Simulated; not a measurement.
**YbSn3: input and output**

input.yaml

```yaml
crystal:
  lattice:
    - [4.575862, 0.0, 0.0]
    - [0.0, 4.575862, 0.0]
    - [0.0, 0.0, 4.575862]
  atoms:
    - { symbol: Yb, position: [0.0, 0.0, 0.0] }
    - { symbol: Sn, position: [0.0, 0.5, 0.5] }
    - { symbol: Sn, position: [0.5, 0.0, 0.5] }
    - { symbol: Sn, position: [0.5, 0.5, 0.0] }
kpoints:
  mp_grid: { grid: [4, 4, 4], shift: [0.0, 0.0, 0.0] }
  band_path:
    path:
      - [0.0, 0.0, 0.0]
      - [0.0, 0.5, 0.0]
      - [0.5, 0.5, 0.0]
      - [0.0, 0.0, 0.0]
      - [0.5, 0.5, 0.5]
      - [0.0, 0.5, 0.0]
    npoints: 10
magnetization:
  spin_polarized: false
scf:
  occupations: { method: fermi_dirac, width: 0.0528 }
  lower_state_search: "off"
  max_iter: 200
hamiltonian:
  pseudopotentials: { kind: paw }
  xc: pbe
basis:
  ecutwfc: 420
  fft_grid_basis: typed
output:
  forces: true
  stress: true
  eigenvalues: true
  bader: true
  populations: true
  elf: true
  write_potential: true
  volumetric_format: npy
  dos:
    e_range: [-12, 8]
    de: 0.05
    projected: { site_lists: { Sn: [Sn], Yb: [Yb] } }
checkpoint:
  read: saved_state
```

The run starts from an earlier solution of this cell. 

Excerpt of what it printed:

```
SCF iter   1: F=—  Δρ=7.24e-4  dr2=7.05e-4
SCF iter   2: F=—  Δρ=4.34e-4  dr2=3.09e-4
SCF iter   3: F=—  Δρ=1.14e-4  dr2=2.49e-5
SCF iter   4: F=—  Δρ=4.61e-5  dr2=2.43e-6
SCF iter   5: F=—  Δρ=7.97e-6  dr2=5.69e-8
SCF iter   6: F=-31869.1225 eV  Δρ=3.59e-6  dr2=1.16e-8
Free energy (F): -31869.1225 eV
Harris-Foulkes:  -31869.1225 eV  (|F-HF|=6.75e-9)
Internal energy: -31869.0879 eV  (E = F + TS)
E sigma→0 (E₀):  -31869.1052 eV
Entropy (-TS):   -0.0346 eV (-8.652 meV/atom)
Fermi energy:    13.8482 eV
--- Stress (GPa, compression-positive) ---
        5.2683       0.0000       0.0000
        0.0000       5.2683       0.0000
        0.0000       0.0000       5.2683
  P = ⅓ Tr σ = 5.2683 GPa (52.683 kbar)
```

Origin: a known structure type with other elements, at an estimated volume, so it need not be a known compound. Caveats: no spin polarisation, so a magnetic state may lie lower; the k mesh is coarse if the cell is a metal; f levels without a U or exact exchange are poorly placed.

Cost: the run behind this (4 atoms in its input) took 20 s of wall time on one thread (processor not recorded). The program was a development build.
